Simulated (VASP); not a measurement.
# MgO: self-consistent run

MgO, P1 (no. 1), 24 atoms in the cell. PBE; PAW potentials Mg, O (PBE set).

What the run is for: forces in a large cell; Cell repeated: 2 × 2 × 3.

## Input

INCAR:
```
SYSTEM = MgO
  GGA = PE
  ISMEAR = 0
  SIGMA = 0.03
  LWAVE = .FALSE.
  LCHARG = .FALSE.
  ISIF = 2
  ISYM = 0
  PREC = Accurate
  LASPH = .TRUE.
  LREAL = .FALSE.
  ALGO = Normal
  EDIFF = 1E-6
  NELM = 120
  GGA_COMPAT = .FALSE.
  ENCUT = 640
  EFERMI = MIDGAP
  NSIM = 4
```

KPOINTS:
```
k-points
0
Gamma
  3 3 2
```

POSCAR:
```
MgO
1.0
    5.8760418068      0.0000000000      0.0000000000
   -2.9380209034      5.0888014784      0.0000000000
    0.0000000000      0.0000000000      8.0390400000
Mg O
12 12
Direct
    0.0033770000      0.0129490000      0.0004440000
   -0.0030650000     -0.0018070000      0.3350420000
   -0.0133520000      0.0031200000      0.6635490000
    0.0050910000      0.4993290000      0.0016890000
    0.0037390000      0.5077570000      0.3326380000
    0.0044750000      0.4970930000      0.6605090000
    0.4977870000     -0.0080490000     -0.0003310000
    0.5069120000      0.0081900000      0.3323310000
    0.5027010000      0.0005170000      0.6676200000
    0.5018560000      0.5058690000      0.0058620000
    0.5017720000      0.5038790000      0.3353880000
    0.5067220000      0.4966110000      0.6653310000
    0.1607720000      0.3328250000      0.1670230000
    0.1641830000      0.3358410000      0.5033070000
    0.1618920000      0.3303990000      0.8293480000
    0.1661860000      0.8345450000      0.1655080000
    0.1527470000      0.8255040000      0.5014930000
    0.1840370000      0.8402120000      0.8337120000
    0.6735210000      0.3371070000      0.1690790000
    0.6670240000      0.3371110000      0.5032460000
    0.6687330000      0.3311110000      0.8345680000
    0.6636210000      0.8249460000      0.1648890000
    0.6670180000      0.8492090000      0.4988680000
    0.6671170000      0.8452400000      0.8372160000
```

Commands:
```
cat potpaw_PBE.64/Mg/POTCAR potpaw_PBE.64/O/POTCAR > POTCAR
mpirun -np 8 vasp_std > vasp.out
```

## Result

- Pressure (GPa): -0.37
- Gap on the mesh (eV): 2.873
- Fermi level (eV): 4.845

Levels at the zone centre (eV from the valence top there):

| 1 | 2 | 3 |
|---|---|---|
| -0.109 | 0.000 | 2.873 |

The largest force is 0.968 eV/A.

Limits: Only the k mesh 3 × 3 × 2 was run, so its error is untested.

VASP 6.6.1 took 25 s on 8 cores (Intel Xeon 6975P-C (Granite Rapids)), a shared host.
